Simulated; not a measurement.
**HfGeTe: from the start to rest**

Aim: in HfGeTe, a borrowed structure type, volume estimated, relax cell and atoms, then read levels, charges and fields where it ends.

Program: an electronic-structure code. Level of theory: DFT, r2SCAN, no spin polarisation, plane waves, PAW. These are calculated values, not measurements.

The structure is tetragonal, space group P4/nmm (No. 129). The conventional cell has a = 3.943 Å, b = 3.943 Å, c = 8.853 Å, α = 90.00°, β = 90.00°, γ = 90.00°. Around Hf (site symmetry 4mm) lie 4 Ge at 2.92 Å and 5 Te at 3.03 to 3.36 Å. Te (site symmetry 4mm) has 5 Hf at 3.03 to 3.36 Å as nearest neighbours. Around Ge (site symmetry -4m2) lie 4 Ge at 2.79 Å and 4 Hf at 2.92 Å.

As a file:

```xyz
6
Lattice="3.9429 0.0000 0.0000 0.0000 3.9429 0.0000 0.0000 0.0000 8.8535" Properties=species:S:1:pos:R:3 pbc="T T T"
Hf    0.0000    1.9714    2.1603
Hf    1.9714    0.0000    6.6932
Te    0.0000    1.9714    5.5157
Te    1.9714    0.0000    3.3378
Ge    0.0000    0.0000    0.0000
Ge    1.9714    1.9714    0.0000
```

It starts from an earlier solution of the starting cell (checkpoint.read).

The structure above is the start of the run; the results belong to its end.

| quantity | value |
| --- | --- |
| moves | 6 |
| energy gained | 30.5 meV/atom |
| largest move | 0.00 Å |
| space group (0.01 Å), before / after | P4/nmm / P4/nmm |
| cell | a = 3.876 Å, b = 3.876 Å, c = 8.569 Å, α = 90.00°, β = 90.00°, γ = 90.00° |
| volume | 21.45 Å³/atom (-6.5 %) |
| pressure at the end | -0.03 GPa |
| formation energy (elements from separate runs) | -0.73 eV/atom |
| character | metal |
| density of states, mean within 0.25 eV of the Fermi level | 0.26 per eV per cell |
| Bader charges | Hf +1.64, Te -0.96, Ge -0.68 e |

In words: The volume shrank by 6.5 %, and the atoms end where they began within the cell; the energy fell by 30.5 meV per atom. With 16 symmetry operations imposed, the end may be a saddle point towards distortions that break them. Bands barely cross the Fermi level: a semimetal or poor metal at this level, where functional and spin-orbit coupling decide; within 0.25 eV of the Fermi level the density of states averages 0.26 per eV per cell, mostly Hf d (60 %) and Ge p (17 %). Hf loses most charge (+1.64 e on average) and Te gains most (-0.96 e). Set against separate runs on the elements (Hf hcp, Te trigonal tellurium, Ge diamond), it forms at -0.73 eV per atom, which says nothing yet of rival compounds.

Which input would start the first run of this session?

One input that does so (others would too):

input.yaml reads:

```yaml
crystal:
  lattice:
    - [3.942891, 0.0, 0.0]
    - [0.0, 3.942891, 0.0]
    - [0.0, 0.0, 8.853489]
  atoms:
    - { symbol: Hf, position: [0.0, 0.5, 0.244] }
    - { symbol: Hf, position: [0.5, 0.0, 0.756] }
    - { symbol: Te, position: [0.0, 0.5, 0.623] }
    - { symbol: Te, position: [0.5, 0.0, 0.377] }
    - { symbol: Ge, position: [0.0, 0.0, 0.0] }
    - { symbol: Ge, position: [0.5, 0.5, 0.0] }
  symmetry: { tolerance: 0.0003 }
kpoints:
  mp_grid: { grid: [7, 7, 3], shift: [0, 0, 0] }
magnetization:
  spin_polarized: false
scf:
  occupations: { method: cold, width: 0.0221 }
  lower_state_search: "off"
hamiltonian:
  pseudopotentials: { kind: paw }
  xc: r2scan
basis:
  ecutwfc: 500
  fft_grid_basis: typed
relax:
  max_steps: 40
  cell: { p_target: 0.0 }
output:
  forces: true
  stress: true
  eigenvalues: true
  bader: true
  populations: true
  elf: true
  write_potential: true
  volumetric_format: npy
  dos:
    e_range: [-12, 8]
    de: 0.05
    projected: { site_lists: { Ge: [Ge], Hf: [Hf], Te: [Te] } }
checkpoint:
  read: saved_state
```

Run with:

```console
dft run input.yaml --threads 2 --pin off --max-ram 2560MiB --backend cpu --events-out ev --progress --plain --runs-dir out
```

Run time: the run behind this (6 atoms in its input) took 6.1 min (wall time) on 2 threads (processor not recorded). The program was a development build.
